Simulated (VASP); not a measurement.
## VASP 6.6.1 run: GaAs

INCAR

```
SIGMA = 0.02
NBANDS = 16
ISIF = 2
LASPH = .TRUE.
GGA = AM
LREAL = .FALSE.
LWAVE = .FALSE.
EDIFF = 1E-7
NSW = 0
IBRION = -1
PREC = Accurate
NELM = 120
LCHARG = .FALSE.
ISMEAR = -1
ENCUT = 520
ALGO = Normal
```

KPOINTS

```
KPOINTS created by Atomic Simulation Environment
0
Gamma
8 8 8
0 0 0
```

POSCAR

```
Ga As
 1.0000000000000000
    -0.0094436170000000    2.8236414786999999    2.8236414786999999
     2.8236414786999999   -0.0094436170000000    2.8236414786999999
     2.8236414786999999    2.8236414786999999   -0.0094436170000000
 Ga  As
   1   1
Cartesian
 -0.0010104280125176 -0.0010104280125176 -0.0010104280125176
  1.4104702631125179  1.4104702631125177  1.4104702631125181
```

The recommended PBE PAW datasets give the neutral cell 18 valence electrons.

Command

```
mpirun -np 1 vasp_std
```

How does this run end, and what does it give?

It converged. Results: gap between bands v and c on the k mesh 0.48 eV; least direct gap on the k mesh 0.48 eV; pressure 0.5 GPa. Band v is the last that the valence electrons fill when counted band by band, and c is the next.

OSZICAR

```
N       E                     dE             d eps       ncg     rms          rms(c)
DAV:   1     0.835794257687E+02    0.83579E+02   -0.89769E+03  2128   0.158E+03
DAV:   2    -0.215956222741E+01   -0.85739E+02   -0.81404E+02  2392   0.309E+02
DAV:   3    -0.867250056562E+01   -0.65129E+01   -0.64938E+01  2512   0.662E+01
DAV:   4    -0.877118483303E+01   -0.98684E-01   -0.98671E-01  2552   0.911E+00
DAV:   5    -0.877263219620E+01   -0.14474E-02   -0.14473E-02  2568   0.996E-01    0.293E+00
DAV:   6    -0.861992115981E+01    0.15271E+00   -0.21458E-01  3200   0.864E+00    0.174E+00
DAV:   7    -0.859466745832E+01    0.25254E-01   -0.62822E-02  2720   0.199E+00    0.541E-01
DAV:   8    -0.859530957325E+01   -0.64211E-03   -0.11160E-02  2376   0.116E+00    0.111E-01
DAV:   9    -0.859591349674E+01   -0.60392E-03   -0.10163E-03  2560   0.348E-01    0.481E-02
DAV:  10    -0.859602239288E+01   -0.10890E-03   -0.92235E-05  2560   0.880E-02    0.257E-02
DAV:  11    -0.859609939599E+01   -0.77003E-04   -0.12407E-04  2304   0.803E-02    0.317E-03
DAV:  12    -0.859609970521E+01   -0.30922E-06   -0.21867E-06  2680   0.199E-02    0.211E-03
DAV:  13    -0.859610008499E+01   -0.37978E-06   -0.99255E-07  2512   0.629E-03    0.807E-04
DAV:  14    -0.859610009245E+01   -0.74592E-08   -0.14148E-08  2080   0.852E-04
   1 F= -.85961001E+01 E0= -.85961001E+01  d E =-.149706E-07
```

Standard output (part)

```
POSCAR found type information on POSCAR GaAs
 POSCAR found :  2 types and       2 ions
 LDA part: xc-table for (Slater+PW92), standard interpolation
 POSCAR, INCAR and KPOINTS ok, starting setup
 WAVECAR not read
 entering main loop
```

On sound settings PBE gives a gap of 0.49 eV on its mesh and a pressure of 3.3 GPa for the intended cell.

Timing: the VASP run behind this (2 atoms in its input) took 41 s on one MPI rank of Intel Xeon Platinum 8488C. The host was shared with other jobs, which can slow a run.
